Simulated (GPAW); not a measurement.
## RuN in GPAW: the effect of functional

Crystal: RuN.

```
CELL_PARAMETERS angstrom
0.00000 2.25483 2.25483
2.25483 0.00000 2.25483
2.25483 2.25483 0.00000
ATOMIC_POSITIONS crystal
Ru 0.50000 0.50000 0.50000
N 0.00000 0.00000 0.00000
```

The cell comes from a database or a generator and needn't be the stable form of this composition.

Alike in all runs:

```yaml
Program: GPAW 26.7.0
Task: phonons
Cutoff: 680 eV
Basis: pw
k_mesh: 10 × 10 × 10
Occupations: fermi-dirac, width 0.05 eV
Spin: no spin polarisation
```

Each run relaxes the cell or the atoms first.

Question: One run gave: relaxed volume 9.36 Å³/atom. Which functional did it use?
A. WC
B. AM05
C. LDA
D. RPBE
E. PBE

Answer: C.

| functional | potentials or basis | relaxed volume (Å³/atom) |
| --- | --- | --- |
| LDA | the program's PAW data sets (release 1.2.1) made for this functional | 9.36 |
| PBEsol | PAW data sets generated in the run's folder for this functional | 9.59 |
| PBE | GPAW PAW data sets (gpaw-data 1.2.1) | 9.93 |
| RPBE | the program's PAW data sets (release 1.2.1) made for this functional | 10.13 |
| AM05 | PAW data sets generated in the run's folder for this functional | 9.53 |
| WC | PAW data sets generated in the run's folder for this functional | 9.64 |

Caveats: the cutoff is short for stress and forces, so pressures can be off by a GPa or more; some modes are imaginary; the volume moved by over 15 % at a fixed basis, so the end points are rough (some runs).

Wall times: WC phonon run, 2.7 min; PBE phonon run, 2.8 min; RPBE phonon run, 2.8 min; AM05 phonon run, 3 min; PBEsol phonon run, 3.3 min; LDA phonon run, 3.4 min. They ran on one thread of Intel Xeon Platinum 8375C (Ice Lake). The times give a sense of scale, and aren't a controlled comparison. The hosts were shared with other jobs.
